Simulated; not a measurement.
Structure: an ordered 4-atom cell of SrHfN2 on the wurtzite lattice (P3m1), at its r2SCAN minimum. The symmetry is P3m1 (No. 156, trigonal); a = 3.683 Å, c = 6.212 Å in the conventional setting, 18.24 Å³ an atom. Around Sr lie 4 N at 2.37–2.74 Å; around Hf lie 4 N at 1.91–2.19 Å; around N lie 3 Hf at 2.19 Å and 1 Sr at 2.74 Å; around N lie 1 Hf at 1.91 Å and 3 Sr at 2.37 Å.

```cif
data_structure
_symmetry_space_group_name_H-M 'P3m1'
_symmetry_Int_Tables_number 156
_cell_length_a 3.6826
_cell_length_b 3.6826
_cell_length_c 6.2118
_cell_angle_alpha 90.000
_cell_angle_beta 90.000
_cell_angle_gamma 120.000
_cell_volume 72.96
loop_
_atom_site_label
_atom_site_type_symbol
_atom_site_symmetry_multiplicity
_atom_site_Wyckoff_symbol
_atom_site_fract_x
_atom_site_fract_y
_atom_site_fract_z
_atom_site_occupancy
Sr1 Sr 1 b 0.33333 0.66667 0.98783 1
Hf1 Hf 1 c 0.66667 0.33333 0.51303 1
N1 N 1 b 0.33333 0.66667 0.42932 1
N2 N 1 c 0.66667 0.33333 0.81982 1
```

The questions ask for values computed with an electronic-structure code on this geometry. Simulation only: non-magnetic, and no claim that this is the phase found in nature.

(1) What gap does PBE give, and where are the band edges?

(2) How does the gap change from PBE to LDA (12×12×4)?

(3) What does HSE06 give for the gap (6×6×4 mesh)?

(4) What does DDH-PBE0 give for the gap (6×6×4 mesh)?

(5) Estimate the gap with PBE0 on 6×6×4.

(6) What does G0W0@PBE with 217 empty bands, a screening cutoff of 120 eV and a 6×6×2 mesh give?

(7) How strongly does the crystal screen a field with clamped ions (r2SCAN)?

(8) Relaxed again with PBEsol, is the cell stable at the zone centre, and where do its optical modes lie?

(9) What do these levels agree on?

Results:

(1) With PBE the valence top lies at H and the conduction bottom at Γ, 1.57 eV higher; the smallest vertical gap, at H, is 2.11 eV.

(2) With LDA the valence top lies at H and the conduction bottom at Γ, 1.50 eV higher; the smallest vertical gap, at H, is 2.02 eV. The gap differs by -0.07 eV from PBE's.

(3) HSE06 gives an indirect gap of 2.46 eV, from H to Γ; the least direct gap is 3.12 eV at H. The gap differs by +0.89 eV from PBE's.

(4) DDH-PBE0 gives an indirect gap of 2.65 eV, from H to Γ; the least direct gap is 3.30 eV at H. The share of exact exchange is 0.174. The gap differs by +1.08 eV from PBE's.

(5) PBE0 gives an indirect gap of 3.15 eV, from H to Γ; the least direct gap is 3.85 eV at H. The gap differs by +1.58 eV from PBE's.

(6) 2.10 eV (PBE's gap over the path plus the quasiparticle shift read on the mesh). Over the mesh points the PBE gap of 1.56 eV becomes a quasiparticle gap of 2.10 eV (H to Γ), a change of +0.54 eV. Renormalisation factors Z lie between 0.72 and 0.80. G0W0 values are finite-basis, finite-mesh values.

(7) The electronic dielectric tensor ε∞ is 5.37 along x and y, 5.19 along z. Born charges, averaged over directions: Sr +2.30, Hf +3.09, N -2.81 to -2.59 e.

(8) All optical modes at Γ are real, from 100 to 787 cm⁻¹ without the longitudinal term; this says nothing of other wave vectors. With the long-range field the highest mode reaches 836 cm⁻¹.

(9) Set against the finite-basis gap of 2.10 eV from G0W0@PBE (217 empty bands, 120 eV, 6×6×2), the closest functional is r2SCAN, which differs by -0.19 eV; G0W0 itself took about 8 times r2SCAN's rough cost. The others: HSE06 +0.36, PBE -0.53, DDH-PBE0 +0.55, LDA -0.60, PBE0 +1.05 eV. The yardstick's own error is a tenth of an eV or more. r2SCAN covers 39 % of the step from PBE to HSE06, while HSE06 needs about 7 times r2SCAN's rough cost (on a coarser mesh). Among these functionals the gap stays indirect.

Run but not listed, since they were read on a mesh alone, on too coarse a mesh, or into states of the vacuum: HSE06+SOC.

Time and hardware: 14 timed runs behind this took 10 s to 3.6 min of wall time each (median 1.8 min), on 2 threads of Arm Neoverse V1. Among them: LDA single point (4 atoms), 10 s; r2SCAN single point (4 atoms), 22 s; PBEsol relaxation (4 atoms), 52 s; r2SCAN relaxation (4 atoms), 1.9 min; PBEsol phonon run, 2 min; HSE06 single point (4 atoms), 2.4 min. Launch command: `dft run input.yaml --threads 2 --pin off --max-ram 2211MiB --backend cpu --events-out ev --progress --plain --runs-dir out`. This isn't a like-for-like benchmark. The hosts were shared, and the program was a development build.
